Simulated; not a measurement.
**Structure relaxation of Cs₃Sb**

Method: DFT PBE, scalar-relativistic, plane waves, PAW. Cutoff 420 eV, Γ-centred k mesh, Gaussian smearing, no spin polarisation in the final step.

Cs₃Sb was placed on the anti-AlF3 structure type (R-3c, No. 167), with Sb in place of Al, Cs in place of F, at a guessed volume.

```yaml
crystal:
  lattice:
    - [4.13974, 2.39008, 6.96670]
    - [-4.13974, 2.39008, 6.96670]
    - [0.00000, -4.78016, 6.96670]
  atoms:
    - { symbol: Cs, position: [0.17750, 0.32250, 0.75000] }
    - { symbol: Cs, position: [0.75000, 0.17750, 0.32250] }
    - { symbol: Cs, position: [0.32250, 0.75000, 0.17750] }
    - { symbol: Cs, position: [0.82250, 0.67750, 0.25000] }
    - { symbol: Cs, position: [0.25000, 0.82250, 0.67750] }
    - { symbol: Cs, position: [0.67750, 0.25000, 0.82250] }
    - { symbol: Sb, position: [0.50000, 0.50000, 0.50000] }
    - { symbol: Sb, position: [0.00000, 0.00000, 0.00000] }
```

Cell and atoms relax at zero pressure; the relaxation can't lower the symmetry of the start. After a coarse first stage the cell is made exact in the group found at 0.06 Å.

Formation energies are uncorrected and refer to the elements' standard structures at the same level.

Q: What does it relax into?

A: It keeps R-3c (No. 167). The result has the AlF3 structure. Conventional cell: a = 8.911 Å, c = 28.076 Å. Around Cs lie 2 Sb at 3.78 Å; Sb has 6 Cs at 3.78 Å.

```xyz
8
Lattice="4.4557 2.5725 9.3588 -4.4557 2.5725 9.3588 0.0000 -5.1449 9.3588" Properties=species:S:1:pos:R:3 pbc="T T T"
Cs   -1.4836   -2.5725   11.6985
Cs    2.9696    0.0014   11.6985
Cs   -1.4860    2.5711   11.6985
Cs    1.4836    2.5725   16.3779
Cs   -2.9696   -0.0014   16.3779
Cs    1.4860   -2.5711   16.3779
Sb    0.0000    0.0000   14.0382
Sb    0.0000    0.0000    0.0000
```

Q: What are its volume, energy, density and gap?

A: The volume per atom is 80.45 Å³ and the density is 2.69 g/cm³. The energy over the elements is -0.27 eV/atom and the gap on the 6×6×6 mesh is 0 eV (a metal).

The final run used a 6×6×6 mesh on its 8-atom cell and 0.10 eV smearing. For metals, differences of a few meV/atom aren't resolved. Spin–orbit coupling is left out. A structure relaxed within its symmetry needn't be a true minimum.

Cost: 3 runs of about 25 core-minutes in all, on Arm Neoverse V1 (shared hosts).